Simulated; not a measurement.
# How much does Ni in Cu(111), 2x2 scatter?

Wanted: the reflection from a plane of defects, Ni in Cu(111), 2x2, and the resistivity it implies.

Calculated with an electronic-structure code; plane-wave DFT, PBE, PAW files, collinear spin; ballistic transport by layer matching (Landauer), zero bias; PAW set soft_1.

### 1. Starting point

The cell holds 44 atoms: 43 Cu and 1 Ni. Its edges and angles: a = 5.112 Å, b = 5.112 Å, c = 23.005 Å, α = 86.8°, β = 93.2°, γ = 120.0°. It derives from Cu. Regions: lead, 24 atoms (24 Cu); scattering region, 20 atoms (19 Cu and 1 Ni). The structure is stacked along c, and the current runs across the ab planes.

### 2. Transmission at ideal sites

The defect sits in one plane of the supercell, all atoms on ideal sites; the layers about the cell's end are the lead. The mesh across the current, 12×12, is finer than the density's, because channels open and close sharply across the zone. Energies from -0.1 to 0.1 eV in steps of 0.05 eV are too few for the program's thermal sum, so it prints no conductance; for a metal the transmission near the Fermi level serves, at a fraction of the cost.

File input.yaml:

```yaml
crystal:
  lattice:
    - [5.1123254594, 0.0, 0.0]
    - [-2.5561627297, 4.4274037203, 0.0]
    - [-1.2780813649, 0.73790062, 22.9580794202]
  atoms:
    - { symbol: Cu, position: [0.0075757576, 0.9924242424, 0.0454545455] }
    - { symbol: Cu, position: [0.0075757576, 0.4924242424, 0.0454545455] }
    - { symbol: Cu, position: [0.5075757576, 0.9924242424, 0.0454545455] }
    - { symbol: Cu, position: [0.5075757576, 0.4924242424, 0.0454545455] }
    - { symbol: Cu, position: [0.1893939394, 0.3106060606, 0.1363636364] }
    - { symbol: Cu, position: [0.1893939394, 0.8106060606, 0.1363636364] }
    - { symbol: Cu, position: [0.6893939394, 0.3106060606, 0.1363636364] }
    - { symbol: Cu, position: [0.6893939394, 0.8106060606, 0.1363636364] }
    - { symbol: Cu, position: [0.3712121212, 0.1287878788, 0.2272727273] }
    - { symbol: Cu, position: [0.3712121212, 0.6287878788, 0.2272727273] }
    - { symbol: Cu, position: [0.8712121212, 0.1287878788, 0.2272727273] }
    - { symbol: Cu, position: [0.8712121212, 0.6287878788, 0.2272727273] }
    - { symbol: Cu, position: [0.053030303, 0.946969697, 0.3181818182] }
    - { symbol: Cu, position: [0.053030303, 0.446969697, 0.3181818182] }
    - { symbol: Cu, position: [0.553030303, 0.946969697, 0.3181818182] }
    - { symbol: Cu, position: [0.553030303, 0.446969697, 0.3181818182] }
    - { symbol: Cu, position: [0.2348484848, 0.2651515152, 0.4090909091] }
    - { symbol: Cu, position: [0.2348484848, 0.7651515152, 0.4090909091] }
    - { symbol: Cu, position: [0.7348484848, 0.2651515152, 0.4090909091] }
    - { symbol: Cu, position: [0.7348484848, 0.7651515152, 0.4090909091] }
    - { symbol: Ni, position: [0.4166666667, 0.0833333333, 0.5], spin: 1.0 }
    - { symbol: Cu, position: [0.4166666667, 0.5833333333, 0.5] }
    - { symbol: Cu, position: [0.9166666667, 0.0833333333, 0.5] }
    - { symbol: Cu, position: [0.9166666667, 0.5833333333, 0.5] }
    - { symbol: Cu, position: [0.0984848485, 0.9015151515, 0.5909090909] }
    - { symbol: Cu, position: [0.0984848485, 0.4015151515, 0.5909090909] }
    - { symbol: Cu, position: [0.5984848485, 0.9015151515, 0.5909090909] }
    - { symbol: Cu, position: [0.5984848485, 0.4015151515, 0.5909090909] }
    - { symbol: Cu, position: [0.2803030303, 0.2196969697, 0.6818181818] }
    - { symbol: Cu, position: [0.2803030303, 0.7196969697, 0.6818181818] }
    - { symbol: Cu, position: [0.7803030303, 0.2196969697, 0.6818181818] }
    - { symbol: Cu, position: [0.7803030303, 0.7196969697, 0.6818181818] }
    - { symbol: Cu, position: [0.4621212121, 0.0378787879, 0.7727272727] }
    - { symbol: Cu, position: [0.4621212121, 0.5378787879, 0.7727272727] }
    - { symbol: Cu, position: [0.9621212121, 0.0378787879, 0.7727272727] }
    - { symbol: Cu, position: [0.9621212121, 0.5378787879, 0.7727272727] }
    - { symbol: Cu, position: [0.1439393939, 0.8560606061, 0.8636363636] }
    - { symbol: Cu, position: [0.1439393939, 0.3560606061, 0.8636363636] }
    - { symbol: Cu, position: [0.6439393939, 0.8560606061, 0.8636363636] }
    - { symbol: Cu, position: [0.6439393939, 0.3560606061, 0.8636363636] }
    - { symbol: Cu, position: [0.3257575758, 0.1742424242, 0.9545454545] }
    - { symbol: Cu, position: [0.3257575758, 0.6742424242, 0.9545454545] }
    - { symbol: Cu, position: [0.8257575758, 0.1742424242, 0.9545454545] }
    - { symbol: Cu, position: [0.8257575758, 0.6742424242, 0.9545454545] }
magnetization:
  spin_polarized: true
kpoints:
  mp_grid: { grid: [5, 5, 1] }
hamiltonian:
  xc: pbe
  pseudopotentials: { kind: paw, paw: { folder: soft_1 } }
scf:
  occupations: { method: fermi_dirac, width: 0.1 }
output:
  transmission: { leads: [[0, 4]], kmesh: [12, 12], e_range: [-0.1, 0.1], de: 0.05 }
  write_potential: true
  write_density: true
  volumetric_format: npy
  elf: true
```

Run with:

```console
$ dft run input.yaml --threads 4 --pin off --max-ram 15360MiB --backend cpu --events-out ev --progress --plain --runs-dir out
```

Numbers of over 12 decimals in the logs are rounded to 6 here.

Log:

```text
Engine: dft, x86_64-unknown-linux-gnu
Pseudopotentials: kind: paw
Pseudopotential: Cu, paw, valence charge 19, recommended cutoff 420 eV (normal), soft_1/Cu.paw
Pseudopotential: Ni, paw, valence charge 18, recommended cutoff 420 eV (normal), soft_1/Ni.paw
Functional definition: PBE
  parameter kappa = 0.804
  parameter beta = 0.066725
  exchange = pbe_x(kappa = kappa, mu = beta*pi^2/3)
  correlation = pbe_c(beta = beta)
Crystal: 44 atoms, lattice volume = 519.641 Å³
Basis set: ecut = 420 eV, 10219 PW (Γ)
Bands: 502, of which v1, the nominal top of the filled ones, is band 418 counted from 1 (417 counted from 0)
Symmetry: 4 space group operations
Space group: C2/m (ITA 12), of the structure as read, at distance tolerance 8.0e-5 Å
Magnetic group: BNS 12.58 (UNI 65), of the structure as read, at distance tolerance 8.0e-5 Å
k-points: 9 of 25
Non-local potential: Cu, projectors of the file, l = 0: 3, l = 1: 2, l = 2: 3, l = 3: 1
Non-local potential: Ni, projectors of the file, l = 0: 3, l = 1: 2, l = 2: 3, l = 3: 1
PAW form: soft (Blöchl's): semilocal exchange-correlation on the pseudo side does not see the compensation charge
PAW one-centre angular grid: Cu, 590 points (default); XC on 64 Gauss nodes
PAW one-centre angular grid: Ni, 590 points (default); XC on 64 Gauss nodes
Initial density: superposition of atomic densities (chi_scale 0.1, normalization cell)
Starting moments: Σ|m| = 1 μB on 1 of 44 sites
Initial wavefunctions: pseudopotential atomic-orbital guess
Functional: x = pbe(κ = 0.804, μ = 0.219515), c = pbe(β = 0.066725)
SCF iter   1: F=—  HF=-290761.275484 eV  |F-HF|=—  |Δ(HF+E_count)|=         —  Δρ=1.40e-1 (↑1.36e-1 ↓1.40e-1)  dr2=2.49e2  dr2_m=1.64e0  M=0.096 μB ∫|m|=0.142 μB  β_m=0.30  ethr=3.10e-3  ⟨swp⟩=4.6  Hψ=27207  notcnv=0  defer=17
Mixer restart at iter 1: flushing history
preconditioner: auto → Kerker (q_TF=auto, 2.953 Å⁻¹)  [metal: Δε(μ)=0.006 eV  Ē_g=9.093 eV  σ=0.100 eV  W_gap=0.02  n_scr=240 (ndim 8)  ℏωp=35.8 eV  f_vac=0.000  D(μ)=24.66/eV (n_scr^D=234)]
spin=Collinear: Kerker preconditioning applied to the charge; magnetization (m = ρ↑ − ρ↓) channel mixes plain (no charge-response kernel on spin).
SCF iter   2: F=—  HF=-290731.053543 eV  |F-HF|=—  |Δ(HF+E_count)|=    3.02e1  Δρ=3.20e-2 (↑3.20e-2 ↓3.19e-2)  dr2=1.91e1  dr2_m=8.13e-1  M=0.091 μB ∫|m|=0.139 μB  β_m=0.34  ethr=3.10e-3  ⟨swp⟩=2.0  Hψ=18308  notcnv=0  defer=1066
SCF iter   3: F=—  HF=-290725.857145 eV  |F-HF|=—  |Δ(HF+E_count)|=    5.20e0  Δρ=3.12e-2 (↑2.75e-2 ↓3.12e-2)  dr2=1.82e1  dr2_m=3.78e-1  M=0.052 μB ∫|m|=0.088 μB  β_m=0.45  ethr=2.28e-3  ⟨swp⟩=2.0  Hψ=10690  notcnv=0  defer=1124
SCF iter   4: F=—  HF=-290721.618670 eV  |F-HF|=—  |Δ(HF+E_count)|=    4.24e0  Δρ=9.81e-3 (↑9.81e-3 ↓8.22e-3)  dr2=1.59e0  dr2_m=1.41e-2  M=0.012 μB ∫|m|=0.034 μB  β_m=0.51  ethr=2.18e-3  ⟨swp⟩=2.0  Hψ=10028  notcnv=0  defer=1124
SCF iter   5: F=—  HF=-290722.276592 eV  |F-HF|=—  |Δ(HF+E_count)|=   6.58e-1  Δρ=8.77e-3 (↑6.98e-3 ↓8.77e-3)  dr2=1.53e0  dr2_m=1.07e-2  M=0.010 μB ∫|m|=0.022 μB  β_m=0.57  ethr=1.90e-4  ⟨swp⟩=2.0  Hψ=17230  notcnv=0  defer=1132
SCF iter   6: F=—  HF=-290722.612943 eV  |F-HF|=—  |Δ(HF+E_count)|=   3.36e-1  Δρ=5.36e-3 (↑5.36e-3 ↓4.29e-3)  dr2=3.72e-1  dr2_m=5.71e-3  M=0.009 μB ∫|m|=0.018 μB  β_m=0.52  ethr=1.83e-4  ⟨swp⟩=2.0  Hψ=13887  notcnv=0  defer=1132
SCF iter   7: F=—  HF=-290722.574008 eV  |F-HF|=—  |Δ(HF+E_count)|=   3.89e-2  Δρ=3.18e-3 (↑3.18e-3 ↓2.05e-3)  dr2=9.73e-2  dr2_m=2.12e-3  M=0.008 μB ∫|m|=0.016 μB  β_m=0.61  ethr=4.46e-5  ⟨swp⟩=2.0  Hψ=16821  notcnv=0  defer=1132
SCF iter   8: F=—  HF=-290722.597645 eV  |F-HF|=—  |Δ(HF+E_count)|=   2.36e-2  Δρ=8.35e-4 (↑8.35e-4 ↓7.48e-4)  dr2=1.42e-2  dr2_m=7.92e-5  M=0.003 μB ∫|m|=0.006 μB  β_m=0.70  ethr=1.17e-5  ⟨swp⟩=2.0  Hψ=15792  notcnv=0  defer=1132
SCF iter   9: F=—  HF=-290722.599062 eV  |F-HF|=—  |Δ(HF+E_count)|=   1.42e-3  Δρ=5.31e-4 (↑5.31e-4 ↓5.23e-4)  dr2=7.35e-3  dr2_m=8.52e-7  M=-0.000 μB ∫|m|=0.001 μB  β_m=0.62  ethr=1.70e-6  ⟨swp⟩=2.0  Hψ=16771  notcnv=0  defer=1132
[...]
SCF iter  15: F=—  HF=-290722.598671 eV  |F-HF|=—  |Δ(HF+E_count)|=   3.69e-6  Δρ=2.06e-5 (↑2.06e-5 ↓1.84e-5)  dr2=1.94e-5  dr2_m=3.88e-7  M=-0.000 μB ∫|m|=0.000 μB  β_m=0.44  ethr=1.76e-9  ⟨swp⟩=2.0  Hψ=15796  notcnv=0  defer=1132
SCF iter  16: F=—  HF=-290722.598672 eV  |F-HF|=—  |Δ(HF+E_count)|=   5.85e-7  Δρ=1.64e-5 (↑1.15e-5 ↓1.64e-5)  dr2=5.51e-6  dr2_m=3.85e-8  M=-0.000 μB ∫|m|=0.000 μB  β_m=0.50  ethr=1.76e-9  ⟨swp⟩=2.0  Hψ=15680  notcnv=0  defer=1132
SCF iter  17: F=—  HF=-290722.598671 eV  |F-HF|=—  |Δ(HF+E_count)|=   8.02e-7  Δρ=7.28e-6 (↑7.28e-6 ↓6.58e-6)  dr2=1.40e-6  dr2_m=1.43e-9  M=0.000 μB ∫|m|=0.000 μB  β_m=0.53  ethr=6.60e-10  ⟨swp⟩=2.0  Hψ=9386  notcnv=0  defer=1132
SCF iter  18: F=—  HF=-290722.598671 eV  |F-HF|=—  |Δ(HF+E_count)|=   3.33e-7  Δρ=1.10e-5 (↑1.10e-5 ↓1.02e-5)  dr2=1.66e-6  dr2_m=2.29e-9  M=-0.000 μB ∫|m|=0.000 μB  β_m=0.41  ethr=1.68e-10  ⟨swp⟩=2.0  Hψ=15798  notcnv=0  defer=1132
SCF iter  19: F=—  HF=-290722.598671 eV  |F-HF|=—  |Δ(HF+E_count)|=   6.34e-8  Δρ=5.75e-6 (↑5.75e-6 ↓4.12e-6)  dr2=4.15e-7  dr2_m=4.15e-9  M=-0.000 μB ∫|m|=0.000 μB  β_m=0.44  ethr=1.68e-10  ⟨swp⟩=2.0  Hψ=15942  notcnv=0  defer=1132
SCF iter  20: F=—  HF=-290722.598671 eV  |F-HF|=—  |Δ(HF+E_count)|=   2.53e-8  Δρ=2.07e-6 (↑2.07e-6 ↓1.87e-6)  dr2=5.64e-8  dr2_m=1.70e-10  M=-0.000 μB ∫|m|=0.000 μB  β_m=0.44  ethr=4.97e-11  ⟨swp⟩=2.0  Hψ=15745  notcnv=0  defer=1132
SCF iter  21: F=—  HF=-290722.598671 eV  |F-HF|=—  |Δ(HF+E_count)|=   1.98e-8  Δρ=1.60e-6 (↑1.60e-6 ↓1.43e-6)  dr2=4.26e-8  dr2_m=6.58e-11  M=-0.000 μB ∫|m|=0.000 μB  β_m=0.55  ethr=6.76e-12  ⟨swp⟩=2.0  Hψ=12621  notcnv=0  defer=1132
SCF iter  22: F=—  HF=-290722.598671 eV  |F-HF|=—  |Δ(HF+E_count)|=   2.40e-8  Δρ=1.41e-6 (↑1.15e-6 ↓1.41e-6)  dr2=4.12e-8  dr2_m=9.98e-11  M=0.000 μB ∫|m|=0.000 μB  β_m=0.49  ethr=5.10e-12  ⟨swp⟩=2.0  Hψ=15789  notcnv=0  defer=1132
SCF iter  23: F=—  HF=-290722.598671 eV  |F-HF|=—  |Δ(HF+E_count)|=   3.43e-9  Δρ=4.49e-7 (↑3.41e-7 ↓4.49e-7)  dr2=6.59e-9  dr2_m=6.28e-11  M=0.000 μB ∫|m|=0.000 μB  β_m=0.52  ethr=4.93e-12  ⟨swp⟩=2.0  Hψ=15770  notcnv=0  defer=1132
SCF iter  24: F=-290722.598671 eV  HF=-290722.598671 eV  |F-HF|=8.17e-8  |Δ(HF+E_count)|=   5.88e-9  Δρ=1.73e-6 (↑1.67e-6 ↓1.73e-6)  dr2=8.59e-8  dr2_m=5.83e-12  M=0.000 μB ∫|m|=0.000 μB  ethr=1.00e-12  ⟨swp⟩=6.8  Hψ=34677  notcnv=0
SCF 1 converged in 24 iterations: F = -290722.598671 eV  dr2 = 8.59e-8
  greatest PAW one-centre occupation: 1.001 electrons in one spin orbital (limit 2), on the Ni atom at site 20 (counted from 0), in its partial waves of l = 1
WARN: the starting moments were not kept: the SCF closed with an absolute magnetisation of 2.4e-6 μB, where they sum to 1 μB in size (1 site). That is at most 0.1 of that sum. Measured as dr2_m measures the in/out step, that magnetisation stands 6.0e-12 eV from none, at or under the dr2_threshold of 1.0e-7 eV: it is no larger than a step whose dr2_m would equal this threshold. The system may hold no moment; this SCF  [...]
transmission: 303 of 3010 steps passed
transmission: 602 of 3010 steps passed
[...]
transmission: 3010 of 3010 steps passed
SCF converged after 24 iterations
Magnetization: 0.0000 μB (417.5000 up, 417.5000 down)
Absolute magnetization: 0.0000 μB (∫|ρ↑−ρ↓|, with the PAW one-centre terms)
Spin contamination: 0.0000 ħ² per cell (⟨S²⟩ above its minimum at these occupations)
Per-site moments (μB) at R_I (Å): [(1.3798886243451501e-9, 1.054417), (3.328548777429814e-10, 1.054417), (1.2918497786601338e-9, 1.054417), (1.3798886853516544e-9, 1.054417), (3.241608238864263e-10, 1.054417), (8.758427826942738e-10, 1.054417), (8.758432510645814e-10, 1.054417), (1.0148584942112628e-9, 1.054417), (-1.4777589227936812e-9, 1.054417), (2.151940225533957e-9, 1.054417), (2.1519405250603024e-9, 1.054417),  [...]
Free energy (F): -290722.598671 eV
Harris-Foulkes:  -290722.598671 eV  (|F-HF|=8.17e-8)
Internal energy: -290722.022806 eV  (E = F + TS)
E sigma→0 (E₀):  -290722.310738 eV
Entropy (-TS):   -0.575866 eV (-13.088 meV/atom)
Fermi energy:    16.295099 eV
--- Per-component energies (eV) ---
  E_band       = -16112.346909
  E_kinetic    = 11593.471754
  E_local      = -196560.556622  (includes V_loc(G=0)·N_el)
  E_nonlocal   = 38134.965767
  E_hartree    = 83577.704799
  E_xc         = -3080.255318
  E_vxc        = -3977.329794  (∫ρ·V_xc dr)
  E_paw        = -79690.543354  (= ΣΔE_a)
  E_vpaw       = -32458.357156  (= ΣTr[D̂ρ^β])
  E_aug_tail   = 0.045171  (compensation charges beyond the density's cutoff)
  E_ewald      = -144696.855001
  E_smearing   = -0.575866  (= −TS)
  E_closure    = -0.000000  (closes the sum)
  Σ components = -290722.598671   (vs F -290722.598671, Δ=0.00e0)
--- Band table (eV; the first three rows and the last of 18) ---
  k-point 0 ↑: bands = [... 414 lower, 16.1847, 16.5809, 16.6158, 16.9219, 16.9397, 16.9573, 16.9811, 17.1879, ... 80 higher]
  k-point 1 ↑: bands = [... 414 lower, 16.0860, 16.1036, 16.1763, 16.2583, 16.3568, 16.3713, 16.4029, 16.5350, ... 80 higher]
  k-point 2 ↑: bands = [... 414 lower, 16.0914, 16.1130, 16.1923, 16.2729, 16.3599, 16.5167, 16.7112, 16.8147, ... 80 higher]
  k-point 8 ↓: bands = [... 414 lower, 16.1178, 16.1943, 16.1973, 16.2431, 16.3123, 16.4508, 16.4832, 16.5941, ... 80 higher]
--- Transmission ---
  basis      : 199 plane waves across, 35 finite elements along
  points     : 43, standing for a mesh of 12 x 12
  energies   : 5 from -0.100000 to 0.100000 eV about the Fermi level, 0.050000 eV apart; the leads are filled to 0.000000 eV, and channels, transmission and decay are at 0.000000 eV
  crystal 0  : Cu4, at the sites [0, 4], period 2.0871 Å, over 20.87 Å; its Hamiltonian steps by up to 2.8 meV
    offset         : up to 0.0000 Å between an atom of the period and one for which it stands
    channels       : 3.145833e0 up, 3.145833e0 down
    conductance    : none, the energies end too early or step too widely for 300 K: set another output.transmission.e_range or a lower de, or, where they end at an eighth of basis.ecutwfc, a higher one
  junction   : crystal 0 to crystal 0, 0.70 to 21.57 Å
    transmission   : 2.964708e0 up, 2.964708e0 down
    conductance    : none, the energies end too early or step too widely for 300 K: set another output.transmission.e_range or a lower de, or, where they end at an eighth of basis.ecutwfc, a higher one
```

It took 8.4 min on 4 threads of Intel Xeon Platinum 8375C at 2.90GHz (Ice Lake), shared host; peak memory 6.5 GiB; 31 min of CPU time.

In the SCF lines HF is the Harris–Foulkes energy and dr2 the Hartree energy of the density residual, in eV; the loop may stop once dr2 is under the threshold and the program's other checks hold. Hψ counts applications of the Hamiltonian.

Numbers from this step:

| Quantity | Value |
| --- | --- |
| free energy | -290722.5987 eV |
| energy at zero smearing | -290722.3107 eV |
| Fermi energy | 16.30 eV |
| cell area | 22.63 Å² |
| transmission, spin up | 2.965 |
| transmission, spin down | 2.965 |
| open channels, spin up | 3.146 |
| open channels, spin down | 3.146 |
| step of the lead's potential | 2.8 meV |

Per spin. Transmission, zone mean, T up = T down against energy, zero at the Fermi level:

```
energy (eV)  transmission, zone mean, T up = T down
    -0.1000                                    2.93
    -0.0500                                    2.95
     0.0000                                    2.96
     0.0500                                    2.97
     0.1000                                    2.97
```

Per spin. The open channels, zone mean, lead up = lead down stays at 3.15 for energy from -0.1 to 0.1 eV.

Transmission over k1 and k2. At 0.0000 eV from the Fermi level, spin up.

Ten even steps from '_' (2.81) to '@' (3.66):
```
__==......__==__________
....**......**__..______
......@@....@@......____
..........__..........__
____....__....__....____
--==**@@..........@@**==
______....__....__....__
..__..........__........
..____......@@....@@....
..______..__**......**..
____________==__......==
--__......__--__......__
```
Columns: k1 (b1) from -0.5 to 0.417; rows upwards: k2 (b2) from -0.5 to 0.417.

Open channels over k1 and k2. At 0.0000 eV from the Fermi level, spin up.

Values, 12 rows by 12 columns:
```
3.00 4.00 3.00 3.00 3.00 3.00 4.00 3.00 3.00 3.00 3.00 3.00
3.00 3.00 4.00 3.00 3.00 3.00 4.00 3.00 3.00 3.00 3.00 3.00
3.00 3.00 3.00 4.00 3.00 3.00 4.00 3.00 3.00 3.00 3.00 3.00
3.00 3.00 3.00 3.00 3.00 3.00 3.00 3.00 3.00 3.00 3.00 3.00
3.00 3.00 3.00 3.00 3.00 3.00 3.00 3.00 3.00 3.00 3.00 3.00
4.00 4.00 4.00 4.00 3.00 3.00 3.00 3.00 3.00 4.00 4.00 4.00
3.00 3.00 3.00 3.00 3.00 3.00 3.00 3.00 3.00 3.00 3.00 3.00
3.00 3.00 3.00 3.00 3.00 3.00 3.00 3.00 3.00 3.00 3.00 3.00
3.00 3.00 3.00 3.00 3.00 3.00 4.00 3.00 3.00 4.00 3.00 3.00
3.00 3.00 3.00 3.00 3.00 3.00 4.00 3.00 3.00 3.00 4.00 3.00
3.00 3.00 3.00 3.00 3.00 3.00 4.00 3.00 3.00 3.00 3.00 4.00
4.00 3.00 3.00 3.00 3.00 3.00 4.00 3.00 3.00 3.00 3.00 3.00
```
Columns: k1 (b1) from -0.5 to 0.417; rows upwards: k2 (b2) from -0.5 to 0.417.

Transmission over k1 and k2. At 0.0000 eV from the Fermi level, spin down.

Values, 12 rows by 12 columns:
```
2.88 3.16 2.89 2.91 2.91 2.89 3.16 2.88 2.89 2.88 2.88 2.89
2.89 2.89 3.37 2.91 2.93 2.91 3.37 2.89 2.89 2.87 2.87 2.88
2.89 2.91 2.91 3.66 2.91 2.91 3.66 2.91 2.91 2.89 2.87 2.88
2.89 2.91 2.93 2.91 2.95 2.81 2.95 2.90 2.93 2.91 2.89 2.89
2.88 2.89 2.91 2.91 2.81 2.97 2.97 2.81 2.90 2.91 2.89 2.88
3.09 3.16 3.37 3.66 2.95 2.97 2.94 2.97 2.95 3.66 3.37 3.16
2.88 2.88 2.89 2.91 2.90 2.81 2.97 2.97 2.81 2.91 2.91 2.89
2.89 2.89 2.89 2.91 2.93 2.90 2.95 2.81 2.95 2.91 2.93 2.91
2.89 2.88 2.87 2.89 2.91 2.91 3.66 2.91 2.91 3.66 2.91 2.91
2.89 2.88 2.87 2.87 2.89 2.89 3.37 2.91 2.93 2.91 3.37 2.89
2.88 2.89 2.88 2.88 2.89 2.88 3.16 2.89 2.91 2.91 2.89 3.16
3.10 2.88 2.89 2.89 2.89 2.88 3.09 2.88 2.89 2.89 2.89 2.88
```
Columns: k1 (b1) from -0.5 to 0.417; rows upwards: k2 (b2) from -0.5 to 0.417.

Open channels over k1 and k2. At 0.0000 eV from the Fermi level, spin down.

Values, 12 rows by 12 columns:
```
3.00 4.00 3.00 3.00 3.00 3.00 4.00 3.00 3.00 3.00 3.00 3.00
3.00 3.00 4.00 3.00 3.00 3.00 4.00 3.00 3.00 3.00 3.00 3.00
3.00 3.00 3.00 4.00 3.00 3.00 4.00 3.00 3.00 3.00 3.00 3.00
3.00 3.00 3.00 3.00 3.00 3.00 3.00 3.00 3.00 3.00 3.00 3.00
3.00 3.00 3.00 3.00 3.00 3.00 3.00 3.00 3.00 3.00 3.00 3.00
4.00 4.00 4.00 4.00 3.00 3.00 3.00 3.00 3.00 4.00 4.00 4.00
3.00 3.00 3.00 3.00 3.00 3.00 3.00 3.00 3.00 3.00 3.00 3.00
3.00 3.00 3.00 3.00 3.00 3.00 3.00 3.00 3.00 3.00 3.00 3.00
3.00 3.00 3.00 3.00 3.00 3.00 4.00 3.00 3.00 4.00 3.00 3.00
3.00 3.00 3.00 3.00 3.00 3.00 4.00 3.00 3.00 3.00 4.00 3.00
3.00 3.00 3.00 3.00 3.00 3.00 4.00 3.00 3.00 3.00 3.00 4.00
4.00 3.00 3.00 3.00 3.00 3.00 4.00 3.00 3.00 3.00 3.00 3.00
```
Columns: k1 (b1) from -0.5 to 0.417; rows upwards: k2 (b2) from -0.5 to 0.417.

ELF in the ca plane at fractional y = 0.083, with atoms of Ni and Cu within 0.2 Å of it. It is the smooth field of the valence electrons, not physical close to the nuclei.

Ten even steps from '0' (0.15) to '9' (0.94), each cell a mean:
```
10011000000100001111110036100111111111100130
10111003300111111111110024000110110000000000
00011002200110001100010000000000000000000000
10011000000000000000000000000000000000001000
10000000001000000000001100110000000000000000
10000110011000000000001000000000000000000000
10000000000000000000010023101100010001100141
10011000000100001111110179400111111111100130
10111003300111111111110178300110010000000000
00011002200110001100010022001000000000000000
10011000000000000000000000000000000000001000
10000000001000000000001100110000000000000000
10000110011000000000000000000000010000000000
10000000000000000000010000001100011001100141
```
Columns run along c (16.0 Å, from fractional 0.11 to 0.80 of the cell), rows up along a (5.1 Å). Atoms in or near the plane, at fractional coordinates: Ni at (0.50, 0.42), Cu at (0.50, 0.92), Cu at (0.77, 0.46), Cu at (0.77, 0.96).

(Continued in part 2 of 2.)

[Logs are printed without paths, hosts, clocks, repeated set-up lines and the standing remarks that a program may print on its own settings, such as how far it seeks lower states.]

[Hosts, paths, dates, database ids (printed as entryN), source tags and the programs' standing remarks are cut or masked in the printed files.]
